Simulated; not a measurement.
# C/hBN/Cu: a contact from a semiconductor to a metal, part 2 of 3

Is C/hBN/Cu a contact for electrons or for holes? The semiconductor is C diamond(111), undoped, with its far face capped by hydrogen, and the metal is Cu fcc(111), with hBN sheets between them (three sheets in the relaxed core). After relaxation the nearest pair at the metal is Cu–N at 2.99 Å, along the normal, too long for a bond. The common net has a side of 2.51 Å, which strains the semiconductor by -0.6 %, the layer between by +0.0 % and the metal by -2.2 %, against typed lattice constants near PBE's. The first steps treat the bulk crystals alone.

PBE+D3(BJ) DFT, plane waves, PAW files (the session's first sound run).

So far. Step 4 (Relaxing the interfaces): The largest force component on a free atom ends at 0.027 eV/Å. At one or more of this run's solves the program warned of density in the dipole ramp over its bound, where dipole, forces and levels can be off. Step 5 (The contact's transmission, atomic planes in the …): The semiconductor's channels close between -1.90 and +2.30 eV. In the worse lead the potential repeats within 5.6 meV, which the program lets pass.

## 6. The contact's transmission, atomic planes in the barrier 3, gap between the electrodes 12.52 Å

System of this step: C/hBN/Cu. The cell holds 44 atoms: 24 C, 3 B, 3 N, 13 Cu and 1 H. Cell: a = 2.510 Å, b = 2.510 Å, c = 89.371 Å, α = 90.0°, β = 90.0°, γ = 120.0°. Regions: left electrode, 24 atoms (24 C); barrier, 6 atoms (3 B and 3 N); right electrode, 13 atoms (13 Cu). Vacuum lies along c.

A thicker layer between them.

The input, input.yaml:

```yaml
crystal:
  lattice:
    - [2.51, 0.0, 0.0]
    - [-1.255, 2.1737237635, 0.0]
    - [0.0, 0.0, 89.3712089837]
  atoms:
    - { symbol: C, position: [0.0, 0.0, 0.1689582156] }
    - { symbol: C, position: [0.33333333, 0.66666667, 0.174706528] }
    - { symbol: C, position: [0.33333333, 0.66666667, 0.1919408802] }
    - { symbol: C, position: [0.66666667, 0.33333333, 0.1976891926] }
    - { symbol: C, position: [0.66666667, 0.33333333, 0.2149235448] }
    - { symbol: C, position: [0.0, 0.0, 0.2206718572] }
    - { symbol: C, position: [0.0, 0.0, 0.2379062094] }
    - { symbol: C, position: [0.33333333, 0.66666667, 0.2436545218] }
    - { symbol: C, position: [0.33333333, 0.66666667, 0.260888874] }
    - { symbol: C, position: [0.66666667, 0.33333333, 0.2666371864] }
    - { symbol: C, position: [0.66666667, 0.33333333, 0.2838715386] }
    - { symbol: C, position: [0.0, 0.0, 0.289619851] }
    - { symbol: C, position: [0.0, 0.0, 0.3068542032] }
    - { symbol: C, position: [0.33333333, 0.66666667, 0.3126025156] }
    - { symbol: C, position: [0.33333333, 0.66666667, 0.3298368678] }
    - { symbol: C, position: [0.66666667, 0.33333333, 0.3355851802] }
    - { symbol: C, position: [0.66666667, 0.33333333, 0.3528195324] }
    - { symbol: C, position: [0.0, 0.0, 0.3585678448] }
    - { symbol: C, position: [0.0, 0.0, 0.375802197] }
    - { symbol: C, position: [0.33333333, 0.66666667, 0.3815505094] }
    - { symbol: C, position: [0.33333333, 0.66666667, 0.3987848615] }
    - { symbol: C, position: [0.66666667, 0.33333333, 0.404533174] }
    - { symbol: C, position: [0.66666667, 0.33333333, 0.4232850563] }
    - { symbol: C, position: [0.0, 0.0, 0.4265390703] }
    - { symbol: B, position: [0.33333333, 0.66666667, 0.4583121744] }
    - { symbol: "N", position: [0.66666667, 0.33333333, 0.4584779558] }
    - { symbol: "N", position: [0.33333333, 0.66666667, 0.4956933373] }
    - { symbol: B, position: [0.66666667, 0.33333333, 0.4956286122] }
    - { symbol: B, position: [0.33333333, 0.66666667, 0.5332040511] }
    - { symbol: "N", position: [0.66666667, 0.33333333, 0.53312413] }
    - { symbol: Cu, position: [0.66666667, 0.33333333, 0.5665726222] }
    - { symbol: Cu, position: [0.0, 0.0, 0.5896628446] }
    - { symbol: Cu, position: [0.33333333, 0.66666667, 0.6126392332] }
    - { symbol: Cu, position: [0.66666667, 0.33333333, 0.6357103097] }
    - { symbol: Cu, position: [0.0, 0.0, 0.6587813863] }
    - { symbol: Cu, position: [0.33333333, 0.66666667, 0.6818524629] }
    - { symbol: Cu, position: [0.66666667, 0.33333333, 0.7049235394] }
    - { symbol: Cu, position: [0.0, 0.0, 0.727994616] }
    - { symbol: Cu, position: [0.33333333, 0.66666667, 0.7510656925] }
    - { symbol: Cu, position: [0.66666667, 0.33333333, 0.7741367691] }
    - { symbol: Cu, position: [0.0, 0.0, 0.7972078456] }
    - { symbol: Cu, position: [0.33333333, 0.66666667, 0.8202789222] }
    - { symbol: Cu, position: [0.66666667, 0.33333333, 0.8433499987] }
    - { symbol: H, position: [0.0, 0.0, 0.1566500013] }
kpoints:
  mp_grid: { grid: [12, 12, 1] }
scf:
  occupations: { method: fermi_dirac, width: 0.1 }
  max_iter: 150
hamiltonian:
  xc: pbe
efield:
  axis: 3
  dipole_correction: true
output:
  transmission:
    kmesh: [24, 24]
    e_range: [-2.5, 2.5]
    de: 0.05
    leads: [[10, 12], [37, 38]]
  dos: { projected: true, e_range: [-6, 5], de: 0.05 }
  write_potential: true
  write_density: true
  volumetric_format: npy
```

Launch:

```bash
$ dft run input.yaml --threads 4 --pin off --max-ram 12288MiB --backend cpu --events-out ev --progress --plain --runs-dir out
```

Wall time 5.1 min (4 threads of Arm Neoverse V1, shared host); peak memory 3.8 GiB.

Numbers from this step:

```
free energy                      : -93786.9658 eV
Fermi energy                     : 9.400 eV
potential step in the lower lead : 3.2 meV
work function, upper face        : 4.877 eV
work function, lower face        : 1.290 eV
dipole moment                    : -0.1082 e·Å
dipole field                     : -0.04014 V/Å
```

One spin. Table of transmission, zone mean by energy, zero at the Fermi level:

```tsv
energy (eV)	transmission, zone mean
-2.400	1.3e-6
-2.350	2.2e-6
-2.200	4.4e-7
-2.000	1.4e-8
-1.800	0
-1.600	0
-1.400	0
-1.200	0
-1.000	0
-0.800	0
-0.600	0
-0.400	0
-0.200	0
0.000	0
0.200	0
0.400	0
0.600	0
0.800	0
1.000	0
1.200	0
1.400	0
1.600	0
1.800	0
2.000	0
2.200	1.3e-9
2.400	8.2e-8
```

One spin. Table of open channels, zone mean by energy, zero at the Fermi level:

```tsv
energy (eV)	lower lead	upper lead
-2.400	0.0990	1.79
-2.200	0.0469	1.72
-2.000	0.00521	1.76
-1.800	0	1.88
-1.600	0	1.13
-1.400	0	0.533
-1.200	0	0.615
-1.000	0	0.630
-0.800	0	0.682
-0.600	0	0.724
-0.400	0	0.734
-0.200	0	0.786
0.000	0	0.786
0.200	0	0.786
0.400	0	0.807
0.600	0	0.839
0.800	0	0.828
1.000	0	0.818
1.200	0	0.807
1.400	0	0.859
1.600	0	0.812
1.800	0	0.812
2.000	0	0.771
2.200	0.0104	0.75
2.400	0.104	0.75
```

Projected DOS an atom over height of the atomic layer and energy from the Fermi level. Layers: H C C C C C C C C C C C C C C C C C C C C C C C2 BN BN BN Cu Cu Cu Cu Cu Cu Cu Cu Cu Cu Cu Cu Cu; projections on atoms miss part of the total, and the computed bands can run out at the top of the range; a column is the mean of 3 neighbouring layers, the last of those left over.

Values in states/eV, 22 rows by 14 columns, each cell a mean:
```
0.21 0.25 0.26 0.28 0.27 0.26 0.26 0.20 0.17 0.11 0.18 0.19 0.15 0.07
0.18 0.24 0.22 0.21 0.22 0.23 0.24 0.14 0.20 0.08 0.12 0.13 0.09 0.04
0.15 0.21 0.21 0.21 0.21 0.21 0.19 0.08 0.23 0.05 0.04 0.05 0.05 0.03
0.12 0.11 0.13 0.13 0.12 0.13 0.11 0.04 0.25 0.07 0.06 0.05 0.06 0.06
0.09 0.06 0.06 0.07 0.07 0.07 0.04 0.01 0.13 0.08 0.08 0.08 0.09 0.09
0.06 0.02 0.02 0.03 0.03 0.02 0.01 0.00 0.05 0.10 0.09 0.09 0.11 0.12
0.05 0.01 0.00 0.00 0.00 0.00 0.00 0.00 0.03 0.14 0.12 0.12 0.14 0.15
0.03 0.00 0.00 0.00 0.00 0.00 0.00 0.01 0.02 0.18 0.16 0.16 0.17 0.18
0.03 0.00 0.00 0.00 0.00 0.00 0.03 0.15 0.01 0.19 0.18 0.18 0.19 0.22
0.00 0.00 0.00 0.00 0.00 0.00 0.02 0.25 0.01 0.23 0.21 0.21 0.22 0.27
0.00 0.00 0.00 0.00 0.00 0.00 0.01 0.25 0.01 0.27 0.27 0.27 0.27 0.30
0.00 0.00 0.00 0.00 0.00 0.00 0.00 0.07 0.01 0.31 0.31 0.32 0.30 0.37
0.00 0.00 0.00 0.00 0.00 0.00 0.00 0.01 0.00 0.49 0.44 0.45 0.50 0.86
0.00 0.00 0.00 0.00 0.00 0.00 0.00 0.00 0.11 3.97 3.67 3.70 3.81 4.65
0.01 0.02 0.03 0.03 0.03 0.03 0.03 0.03 0.25 3.34 3.19 3.18 3.06 3.90
0.03 0.06 0.07 0.08 0.07 0.07 0.06 0.07 0.25 3.21 2.73 2.75 2.79 4.24
0.06 0.10 0.09 0.08 0.09 0.09 0.08 0.09 0.32 3.14 3.38 3.35 3.25 2.56
0.09 0.13 0.13 0.13 0.13 0.13 0.14 0.14 0.38 2.03 2.13 2.12 2.12 1.78
0.13 0.19 0.18 0.19 0.20 0.19 0.18 0.20 0.36 1.93 2.10 2.09 2.19 1.24
0.18 0.27 0.25 0.25 0.23 0.25 0.29 0.27 0.40 1.15 1.33 1.33 1.32 0.62
0.23 0.35 0.32 0.33 0.32 0.31 0.36 0.42 0.43 0.62 0.74 0.74 0.71 0.36
0.28 0.35 0.32 0.32 0.34 0.32 0.29 0.41 0.52 0.30 0.37 0.36 0.34 0.22
```
Columns: height of the atomic layer (Å) from 14.9 to 75.4 (not evenly spaced); rows upwards: energy from the Fermi level (eV) from -6 to 5.

The semiconductor's channels close between -2.00 and +2.20 eV. In the worse lead the potential repeats within 5.6 meV, which the program lets pass.

## 7. T(E) from the semiconductor into the metal, atomic planes in the barrier 5, gap between the electrodes 19.2 Å

System of this step: C/hBN/Cu. The cell holds 48 atoms: 24 C, 5 B, 5 N, 13 Cu and 1 H. Cell: a = 2.510 Å, b = 2.510 Å, c = 96.053 Å, α = 90.0°, β = 90.0°, γ = 120.0°. Regions: left electrode, 24 atoms (24 C); barrier, 10 atoms (5 B and 5 N); right electrode, 13 atoms (13 Cu). Vacuum lies along c.

The input, input.yaml:

```yaml
crystal:
  lattice:
    - [2.51, 0.0, 0.0]
    - [-1.255, 2.1737237635, 0.0]
    - [0.0, 0.0, 96.0534071822]
  atoms:
    - { symbol: C, position: [0.0, 0.0, 0.1572042101] }
    - { symbol: C, position: [0.33333333, 0.66666667, 0.1625526266] }
    - { symbol: C, position: [0.33333333, 0.66666667, 0.1785880275] }
    - { symbol: C, position: [0.66666667, 0.33333333, 0.183936444] }
    - { symbol: C, position: [0.66666667, 0.33333333, 0.1999718449] }
    - { symbol: C, position: [0.0, 0.0, 0.2053202614] }
    - { symbol: C, position: [0.0, 0.0, 0.2213556623] }
    - { symbol: C, position: [0.33333333, 0.66666667, 0.2267040788] }
    - { symbol: C, position: [0.33333333, 0.66666667, 0.2427394797] }
    - { symbol: C, position: [0.66666667, 0.33333333, 0.2480878962] }
    - { symbol: C, position: [0.66666667, 0.33333333, 0.2641232971] }
    - { symbol: C, position: [0.0, 0.0, 0.2694717136] }
    - { symbol: C, position: [0.0, 0.0, 0.2855071145] }
    - { symbol: C, position: [0.33333333, 0.66666667, 0.290855531] }
    - { symbol: C, position: [0.33333333, 0.66666667, 0.3068909319] }
    - { symbol: C, position: [0.66666667, 0.33333333, 0.3122393484] }
    - { symbol: C, position: [0.66666667, 0.33333333, 0.3282747493] }
    - { symbol: C, position: [0.0, 0.0, 0.3336231658] }
    - { symbol: C, position: [0.0, 0.0, 0.3496585667] }
    - { symbol: C, position: [0.33333333, 0.66666667, 0.3550069832] }
    - { symbol: C, position: [0.33333333, 0.66666667, 0.3710423841] }
    - { symbol: C, position: [0.66666667, 0.33333333, 0.3763908006] }
    - { symbol: C, position: [0.66666667, 0.33333333, 0.3938381609] }
    - { symbol: C, position: [0.0, 0.0, 0.3968658011] }
    - { symbol: B, position: [0.33333333, 0.66666667, 0.4264285289] }
    - { symbol: "N", position: [0.66666667, 0.33333333, 0.4265827773] }
    - { symbol: "N", position: [0.33333333, 0.66666667, 0.4612091766] }
    - { symbol: B, position: [0.66666667, 0.33333333, 0.4611489543] }
    - { symbol: B, position: [0.33333333, 0.66666667, 0.495996058] }
    - { symbol: "N", position: [0.66666667, 0.33333333, 0.4961503063] }
    - { symbol: "N", position: [0.33333333, 0.66666667, 0.5307767057] }
    - { symbol: B, position: [0.66666667, 0.33333333, 0.5307164834] }
    - { symbol: B, position: [0.33333333, 0.66666667, 0.5656778918] }
    - { symbol: "N", position: [0.66666667, 0.33333333, 0.5656035307] }
    - { symbol: Cu, position: [0.66666667, 0.33333333, 0.5967250939] }
    - { symbol: Cu, position: [0.0, 0.0, 0.6182089866] }
    - { symbol: Cu, position: [0.33333333, 0.66666667, 0.6395869646] }
    - { symbol: Cu, position: [0.66666667, 0.33333333, 0.6610530434] }
    - { symbol: Cu, position: [0.0, 0.0, 0.6825191221] }
    - { symbol: Cu, position: [0.33333333, 0.66666667, 0.7039852009] }
    - { symbol: Cu, position: [0.66666667, 0.33333333, 0.7254512797] }
    - { symbol: Cu, position: [0.0, 0.0, 0.7469173584] }
    - { symbol: Cu, position: [0.33333333, 0.66666667, 0.7683834372] }
    - { symbol: Cu, position: [0.66666667, 0.33333333, 0.789849516] }
    - { symbol: Cu, position: [0.0, 0.0, 0.8113155947] }
    - { symbol: Cu, position: [0.33333333, 0.66666667, 0.8327816735] }
    - { symbol: Cu, position: [0.66666667, 0.33333333, 0.8542477523] }
    - { symbol: H, position: [0.0, 0.0, 0.1457522477] }
kpoints:
  mp_grid: { grid: [12, 12, 1] }
scf:
  occupations: { method: fermi_dirac, width: 0.1 }
  max_iter: 150
hamiltonian:
  xc: pbe
efield:
  axis: 3
  dipole_correction: true
output:
  transmission:
    kmesh: [24, 24]
    e_range: [-2.5, 2.5]
    de: 0.05
    leads: [[10, 12], [41, 42]]
  dos: { projected: true, e_range: [-6, 5], de: 0.05 }
  write_potential: true
  write_density: true
  volumetric_format: npy
```

The job ended after 7 min (4 threads; peak memory 4.2 GiB; 28 min of CPU time).

One spin. Transmission, zone mean against energy, zero at the Fermi level:

```tsv
energy (eV)	transmission, zone mean
-2.400	2.9e-9
-2.350	4.6e-9
-2.200	9.9e-10
-2.000	2.8e-11
-1.800	0
-1.600	0
-1.400	0
-1.200	0
-1.000	0
-0.800	0
-0.600	0
-0.400	0
-0.200	0
0.000	0
0.200	0
0.400	0
0.600	0
0.800	0
1.000	0
1.200	0
1.400	0
1.600	0
1.800	0
2.000	0
2.200	7.0e-13
2.400	3.7e-10
```

The semiconductor's channels close between -2.00 and +2.20 eV. In the worse lead the potential repeats within 5.5 meV, which the program lets pass.

## 8. Side by side

Times are for 4 threads of Arm Neoverse V1, shared host. Results by setting:

```tsv
no.	gap between the electrodes (Å)	potential step in the lower lead (meV)	time	memory (GiB)
1	5.83	1.5	4.9 min	3.4
2	12.52	3.2	5.1 min	3.8
3	19.2	3.2	7 min	4.2
```

The runs together. Table of transmission, zone mean by energy, zero at the Fermi level:

```tsv
energy (eV)	5.83	12.52	19.2
-2.50	0.00130	1.8e-6	4.4e-9
-2.35	0.00134	2.2e-6	4.6e-9
-2.25	8.1e-4	1.2e-6	2.7e-9
-2.10	1.6e-4	2.6e-7	5.8e-10
-1.95	1.1e-5	0	0
-1.80	0	0	0
-1.70	0	0	0
-1.55	0	0	0
-1.40	0	0	0
-1.30	0	0	0
-1.15	0	0	0
-1.00	0	0	0
-0.90	0	0	0
-0.75	0	0	0
-0.60	0	0	0
-0.45	0	0	0
-0.35	0	0	0
-0.20	0	0	0
-0.05	0	0	0
0.00	0	0	0
0.05	0	0	0
0.20	0	0	0
0.35	0	0	0
0.45	0	0	0
0.60	0	0	0
0.75	0	0	0
0.90	0	0	0
1.00	0	0	0
1.15	0	0	0
1.30	0	0	0
1.40	0	0	0
1.55	0	0	0
1.70	0	0	0
1.80	0	0	0
1.95	0	0	0
2.10	0	0	0
2.25	0	8.5e-9	3.1e-12
2.35	3.0e-5	5.0e-8	2.1e-10
2.50	1.9e-4	3.4e-7	4.9e-9
```

## 9. The first cell with another functional, cutoff 500 eV

This step: r2SCAN DFT, plane waves, PAW files; ballistic transmission by layer matching between semi-infinite leads.

System of this step: C/hBN/Cu. The cell holds 40 atoms: 24 C, 1 B, 1 N, 13 Cu and 1 H. Cell: a = 2.510 Å, b = 2.510 Å, c = 82.689 Å, α = 90.0°, β = 90.0°, γ = 120.0°. Regions: left electrode, 24 atoms (24 C); barrier, 2 atoms (1 B and 1 N); right electrode, 13 atoms (13 Cu). Vacuum lies along c.

r2SCAN opens the gap somewhat, so the first cell is run again with it to see how the barriers share the change.

The input, input.yaml:

```yaml
crystal:
  lattice:
    - [2.51, 0.0, 0.0]
    - [-1.255, 2.1737237635, 0.0]
    - [0.0, 0.0, 82.6890107852]
  atoms:
    - { symbol: C, position: [0.0, 0.0, 0.1826119318] }
    - { symbol: C, position: [0.33333333, 0.66666667, 0.1888247722] }
    - { symbol: C, position: [0.33333333, 0.66666667, 0.2074518531] }
    - { symbol: C, position: [0.66666667, 0.33333333, 0.2136646935] }
    - { symbol: C, position: [0.66666667, 0.33333333, 0.2322917744] }
    - { symbol: C, position: [0.0, 0.0, 0.2385046148] }
    - { symbol: C, position: [0.0, 0.0, 0.2571316957] }
    - { symbol: C, position: [0.33333333, 0.66666667, 0.2633445361] }
    - { symbol: C, position: [0.33333333, 0.66666667, 0.281971617] }
    - { symbol: C, position: [0.66666667, 0.33333333, 0.2881844574] }
    - { symbol: C, position: [0.66666667, 0.33333333, 0.3068115383] }
    - { symbol: C, position: [0.0, 0.0, 0.3130243787] }
    - { symbol: C, position: [0.0, 0.0, 0.3316514596] }
    - { symbol: C, position: [0.33333333, 0.66666667, 0.3378643] }
    - { symbol: C, position: [0.33333333, 0.66666667, 0.3564913809] }
    - { symbol: C, position: [0.66666667, 0.33333333, 0.3627042213] }
    - { symbol: C, position: [0.66666667, 0.33333333, 0.3813313022] }
    - { symbol: C, position: [0.0, 0.0, 0.3875441426] }
    - { symbol: C, position: [0.0, 0.0, 0.4061712235] }
    - { symbol: C, position: [0.33333333, 0.66666667, 0.4123840639] }
    - { symbol: C, position: [0.33333333, 0.66666667, 0.4310111448] }
    - { symbol: C, position: [0.66666667, 0.33333333, 0.4372239852] }
    - { symbol: C, position: [0.66666667, 0.33333333, 0.4574912297] }
    - { symbol: C, position: [0.0, 0.0, 0.4610082045] }
    - { symbol: B, position: [0.33333333, 0.66666667, 0.4954817102] }
    - { symbol: "N", position: [0.66666667, 0.33333333, 0.4953953307] }
    - { symbol: Cu, position: [0.66666667, 0.33333333, 0.5315468356] }
    - { symbol: Cu, position: [0.0, 0.0, 0.5565030066] }
    - { symbol: Cu, position: [0.33333333, 0.66666667, 0.5813361447] }
    - { symbol: Cu, position: [0.66666667, 0.33333333, 0.6062716227] }
    - { symbol: Cu, position: [0.0, 0.0, 0.6312071006] }
    - { symbol: Cu, position: [0.33333333, 0.66666667, 0.6561425786] }
    - { symbol: Cu, position: [0.66666667, 0.33333333, 0.6810780565] }
    - { symbol: Cu, position: [0.0, 0.0, 0.7060135344] }
    - { symbol: Cu, position: [0.33333333, 0.66666667, 0.7309490124] }
    - { symbol: Cu, position: [0.66666667, 0.33333333, 0.7558844903] }
    - { symbol: Cu, position: [0.0, 0.0, 0.7808199683] }
    - { symbol: Cu, position: [0.33333333, 0.66666667, 0.8057554462] }
    - { symbol: Cu, position: [0.66666667, 0.33333333, 0.8306909241] }
    - { symbol: H, position: [0.0, 0.0, 0.1693090759] }
kpoints:
  mp_grid: { grid: [12, 12, 1] }
scf:
  occupations: { method: fermi_dirac, width: 0.1 }
  max_iter: 150
hamiltonian:
  xc: r2scan
efield:
  axis: 3
  dipole_correction: true
output:
  transmission:
    kmesh: [24, 24]
    e_range: [-2.5, 2.5]
    de: 0.05
    leads: [[10, 12], [33, 34]]
  dos: { projected: true, e_range: [-6, 5], de: 0.05 }
  write_potential: true
  write_density: true
  volumetric_format: npy
```

Run time: 8.1 min. Hardware: 4 threads; peak memory 4.8 GiB; 32 min of CPU time.

Numbers from this step:

* free energy: -92800.7641 eV
* Fermi energy: 9.554 eV
* potential step in the lower lead: 3.1 meV
* potential step in the upper lead: 3.8 meV
* work function, upper face: 4.917 eV
* work function, lower face: 1.270 eV
* dipole moment: -0.1100 e·Å
* dipole field: -0.04411 V/Å

One spin. Table of transmission, zone mean by energy, zero at the Fermi level:

energy (eV), transmission, zone mean and a bar:
```
    -2.50    0.00076 ######################
    -2.40    0.00104 ##############################
    -2.35    0.00069 ####################
    -2.25    0.00065 ###################
    -2.10    0.00019 ######
    -1.95    0.00000 
    -1.80    0.00000 
    -1.70    0.00000 
    -1.55    0.00000 
    -1.40    0.00000 
    -1.30    0.00000 
    -1.15    0.00000 
    -1.00    0.00000 
    -0.90    0.00000 
    -0.75    0.00000 
    -0.60    0.00000 
    -0.45    0.00000 
    -0.35    0.00000 
    -0.20    0.00000 
    -0.05    0.00000 
     0.00    0.00000 
     0.05    0.00000 
     0.20    0.00000 
     0.35    0.00000 
     0.45    0.00000 
     0.60    0.00000 
     0.75    0.00000 
     0.90    0.00000 
     1.00    0.00000 
     1.15    0.00000 
     1.30    0.00000 
     1.40    0.00000 
     1.55    0.00000 
     1.70    0.00000 
     1.80    0.00000 
     1.95    0.00000 
     2.10    0.00000 
     2.25    0.00000 
     2.35    0.00000 
     2.50    0.00003 #
```

One spin. Table of open channels, zone mean by energy, zero at the Fermi level:

```tsv
energy (eV)	lower lead	upper lead
-2.400	0.0990	1.72
-2.200	0.0365	1.55
-2.000	0.00521	1.67
-1.800	0	1.81
-1.600	0	0.877
-1.400	0	0.554
-1.200	0	0.609
-1.000	0	0.651
-0.800	0	0.703
-0.600	0	0.724
-0.400	0	0.734
-0.200	0	0.786
0.000	0	0.786
0.200	0	0.786
0.400	0	0.807
0.600	0	0.839
0.800	0	0.828
1.000	0	0.818
1.200	0	0.807
1.400	0	0.859
1.600	0	0.833
1.800	0	0.812
2.000	0	0.792
2.200	0	0.760
2.400	0.0104	0.771
```

Projected DOS an atom over height of the atomic layer and energy from the Fermi level. Layers: H C C C C C C C C C C C C C C C C C C C C C C C2 BN Cu Cu Cu Cu Cu Cu Cu Cu Cu Cu Cu Cu Cu; projections on atoms miss part of the total, and the computed bands can run out at the top of the range; a column is the mean of 3 neighbouring layers, the last of those left over.

Values in states/eV, 22 rows by 13 columns, each cell a mean:
```
0.18 0.22 0.21 0.22 0.21 0.22 0.23 0.15 0.10 0.15 0.18 0.16 0.08
0.16 0.22 0.21 0.21 0.22 0.21 0.20 0.09 0.11 0.06 0.07 0.06 0.03
0.14 0.14 0.15 0.14 0.14 0.15 0.14 0.05 0.13 0.05 0.04 0.05 0.04
0.10 0.09 0.10 0.10 0.10 0.10 0.07 0.02 0.07 0.06 0.05 0.06 0.06
0.08 0.04 0.04 0.04 0.04 0.04 0.02 0.01 0.08 0.08 0.08 0.08 0.09
0.05 0.01 0.01 0.01 0.01 0.01 0.00 0.00 0.09 0.10 0.09 0.10 0.12
0.04 0.00 0.00 0.00 0.00 0.00 0.00 0.00 0.11 0.12 0.12 0.12 0.15
0.03 0.00 0.00 0.00 0.00 0.00 0.01 0.03 0.13 0.16 0.15 0.16 0.18
0.00 0.00 0.00 0.00 0.00 0.00 0.02 0.14 0.14 0.17 0.17 0.17 0.20
0.00 0.00 0.00 0.00 0.00 0.00 0.02 0.23 0.16 0.20 0.21 0.20 0.23
0.00 0.00 0.00 0.00 0.00 0.00 0.01 0.23 0.18 0.26 0.25 0.26 0.27
0.00 0.00 0.00 0.00 0.00 0.00 0.00 0.10 0.19 0.30 0.30 0.29 0.30
0.00 0.00 0.00 0.00 0.00 0.00 0.00 0.01 0.25 0.37 0.36 0.37 0.48
0.00 0.00 0.00 0.00 0.00 0.00 0.00 0.00 2.39 3.24 3.22 3.27 3.76
0.01 0.02 0.02 0.02 0.02 0.02 0.02 0.03 2.29 3.12 3.09 3.14 3.44
0.02 0.05 0.05 0.05 0.06 0.06 0.05 0.06 2.18 2.56 2.61 2.57 3.37
0.05 0.08 0.09 0.09 0.09 0.08 0.06 0.08 2.42 3.50 3.48 3.47 3.16
0.08 0.12 0.13 0.13 0.13 0.14 0.12 0.12 1.45 2.33 2.34 2.34 2.02
0.11 0.15 0.15 0.13 0.14 0.15 0.15 0.17 1.33 1.94 1.97 1.96 1.74
0.17 0.25 0.22 0.24 0.22 0.22 0.26 0.26 1.03 1.61 1.61 1.58 1.29
0.20 0.30 0.28 0.29 0.30 0.28 0.31 0.34 0.61 0.94 0.92 0.92 0.65
0.25 0.34 0.32 0.32 0.31 0.31 0.31 0.43 0.39 0.42 0.42 0.42 0.33
```
Columns: height of the atomic layer (Å) from 14.9 to 67.7 (not evenly spaced); rows upwards: energy from the Fermi level (eV) from -6 to 5.

The semiconductor's channels close between -2.00 and +2.40 eV. In the worse lead the potential repeats within 3.8 meV, which the program lets pass.

[end of part 2 of 3]

[Logs are printed without paths, hosts, clocks, repeated set-up lines and the standing remarks that a program may print on its own settings, such as how far it seeks lower states.]

[Hosts, paths, dates, database ids (printed as entryN), source tags and the programs' standing remarks are cut or masked in the printed files.]
